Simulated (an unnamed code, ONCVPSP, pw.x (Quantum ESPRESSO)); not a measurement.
# copper: does the ONCV potential hold in the solid?

* Element: Cu
* Generator: ONCVPSP 4.0.1.1 (patched build)
* Type: optimised norm-conserving Vanderbilt (ONCV)
* Functional: PBEsol
* Relativity: scalar-relativistic
* Frozen core: [Ar]
* Valence charge: 11
* Reference configuration: 3d10 4s0.75 (charge +0.25)
* Partial waves: 4s: rc 1.95 bohr, ncon 4, nbas 9, qcut 3.9 1/bohr, 2 projectors, debl 0.5 Ha; p scattering state at 0.06 Ha: rc 1.85 bohr, ncon 4, nbas 7, qcut 5.3 1/bohr, 2 projectors, debl 3.3 Ha; 3d: rc 1.40 bohr, ncon 4, nbas 8, qcut 10.1 1/bohr, 2 projectors, debl 1.2 Ha
* Local potential: polynomial inside 1.20 bohr (lpopt 3, dvloc0 0 Ha)
* Core correction: Teter function fitted to the true core (icmod 2), fcfact 0.7

Crystal test: fcc Cu in pw.x 7.5, no spin, 16³ k-points, Fermi–Dirac smearing 0.01 Ry, cutoffs 125/500 Ry. The reference is all-electron LAPW (unnamed code) with the same functional, mesh and smearing; V0 and B0 come from Birch–Murnaghan fits to the pressures at five volumes. Errors are pseudo minus all-electron; Δ is the rms difference of the E(V) curves that follow from these fits, minima aligned, over ±6 % about the mean V0. Mesh and smearing are coarse, so the numbers serve the comparison and aren't converged zero-temperature values; the lattice is a test structure that the element need not adopt.

| V (Å³/atom) | P all-electron (GPa) | P pseudo (GPa) |
| --- | --- | --- |
| 10.789 | 9.10 | 10.79 |
| 11.073 | 3.92 | 6.09 |
| 11.357 | -0.53 | 1.90 |
| 11.641 | -4.36 | -2.04 |
| 11.925 | -7.66 | -5.70 |

All-electron: a0 = 3.564 Å (V0 = 11.32 Å³/atom), B0 = 167.7 GPa.

Pseudopotential: mean pressure error (GPa): +2.11; a0 (Å): 3.582; a0 error (%): +0.49; B0 error (%): -4.8; Δ (meV/atom): 5.6. The generator flags a localised state at positive energy (s at 36 eV).

**Question.** At the middle volume, how do free energy and pressure move when the wave cutoff is lowered (ecutrho kept at four times it)?

**Answer.**

```csv
cutoff (Ry),shift of F (meV/atom),shift of P (GPa)
56,+35981.1,-1710.75
75,+4211.8,-417.65
100,+24.1,-5.99
```

The run at the middle volume (145 k-points, 12 iterations) took about 1.8 min on one core of a shared host (Neoverse-N1, 64 threads, 124 GiB, load 57).
